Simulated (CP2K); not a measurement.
TiMo:

```
Ti Mo
1.0
     3.16491    0.00000    0.00000
     0.00000    3.16491    0.00000
     0.00000    0.00000    3.16491
Ti Mo
1 1
Cartesian
  1.5825 1.5825 1.5825
  0.0000 0.0000 0.0000
```

The cell was built by a generator and needn't be a form met in nature.

Base run:

```yaml
Program: CP2K 2026.2
Functional: HLE16
Potentials_or_basis: POTENTIAL_UZH Ti GTH-PBE-q12, Mo GTH-PBE-q14; TZVP-MOLOPT-PBE-GTH basis
Density_cutoff: 9184 eV
k_mesh: 8 × 8 × 8
Occupations: fermi-dirac, width 0.05 eV
Spin: no spin polarisation
```

Its results: band gap on the k mesh none (metal or under the smearing width); pressure -36.7 GPa.

Q: After a change of settings the same cell gave: band gap on the k mesh none (metal or under the smearing width); pressure 3.9 GPa. Which change was it?
A. functional from HLE16 to LDA
B. functional from HLE16 to MS2
C. functional from HLE16 to RPBE
D. functional from HLE16 to OLYP

A: C.

Caveats: the potentials were made for another functional, which shifts forces and pressure; the basis of atomic orbitals isn't converged, which shifts pressures, moduli and gaps; the potentials were made for a functional far from this one (some runs); the cell as given lies far from equilibrium (some runs).

Runs at the PBE level aren't shown here.

Cost: 6 timed runs behind this (inputs of 2 atoms) took 45 s to 2.1 min of wall time each (median 46 s), on one thread of AMD EPYC 9R45 (Zen 5). For example: RPBE single point, 45 s; LDA single point, 45 s; HLE16 single point, 47 s; OLYP single point, 54 s; MS2 single point, 2.1 min. This isn't a like-for-like benchmark. The hosts were shared with other jobs, which can slow a run.
